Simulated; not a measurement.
LiAlH4: phonon entropy against temperature

Results calculated with an electronic-structure code, not measured. Harmonic vibrational free energy, entropy and heat capacity at constant volume, per atom, from the force constants of a q mesh, imaginary modes left out; plane waves with PAW datasets, Gamma-centred k mesh.

The cell holds 18 atoms and has a = 5.070 Å, b = 5.070 Å, c = 11.298 Å, α = 90.00°, β = 90.00°, γ = 120.00°; their positions aren't printed.

Settings of every row: functional PBE; dispersion none; spin none; wave cutoff 420 eV; k mesh 6x6x2; occupations fixed; smearing width 0 eV; pressure 0 GPa; phonon method linear response; q mesh 2x2x1.

Limits: coarse q mesh; image ties in doubt; phonon interpolation lacks quadrupole term; the cell comes from a prototype or a list of computed structures and needn't be the stable phase.

| row | temperature (K) | phonon entropy (kB/atom) | phonon free energy (meV/atom) | phonon heat capacity (kB/atom) |
| --- | --- | --- | --- | --- |
| 1 | 200 | ? | ? | ? |
| 2 | 300 | 1.821 | 114.8 | 1.599 |
| 3 | 400 | 2.32 | 97 | 1.867 |
| 4 | 500 | 2.759 | 75 | 2.073 |
| 5 | 600 | 3.152 | 49.5 | 2.236 |
| 6 | 700 | 3.507 | 20.8 | 2.366 |
| 7 | 800 | 3.83 | -10.8 | 2.469 |
| 8 | 900 | 4.126 | -45.1 | 2.552 |
| 9 | 1000 | 4.398 | -81.9 | 2.619 |

Question: what phonon entropy should row 1 give?

Worked fit of phonon entropy. Entropy rises as the heat capacity times the change of ln T, so take t = ln(T / 300 K). The shown rows have t = 0, 0.2877, 0.5108, 0.6931, 0.8473, 0.9808, 1.0986, 1.204. Least squares give phonon entropy = 1.8194 + 1.6219 × t + 0.43382 × t² kB/atom; a straight line predicts inner rows, each left out in turn, worse (root mean square 0.054 against 0.0024 kB/atom). The rows lie off it by 0.002, -0.002, -0.002, 0.000, 0.002, 0.003, 0.001, -0.003. The withheld row has t = -0.4055, so the fit gives 1.8194 + 1.6219 × (-0.4055) + 0.43382 × (-0.4055)² = 1.233 kB/atom.

The calculation gave 1.249 kB/atom. The fit lies 0.016 kB/atom (1.3 % of the value, 0.51 % of the column's range) below it; its largest miss of a shown row is 0.003 kB/atom. This row lies beyond the range of the fit.

The other values of row 1: phonon free energy 128.1 meV/atom; phonon heat capacity 1.229 kB/atom.

Timing: the PBE phonon run behind this took 16 min of wall time on one thread of Arm Neoverse V1, with a peak memory of 1.4 GiB. Launch command: `dft run input.yaml --threads 1 --pin off --max-ram 2560MiB --backend cpu --events-out ev --progress --plain --runs-dir out`. The host was shared, and the program was a development build.
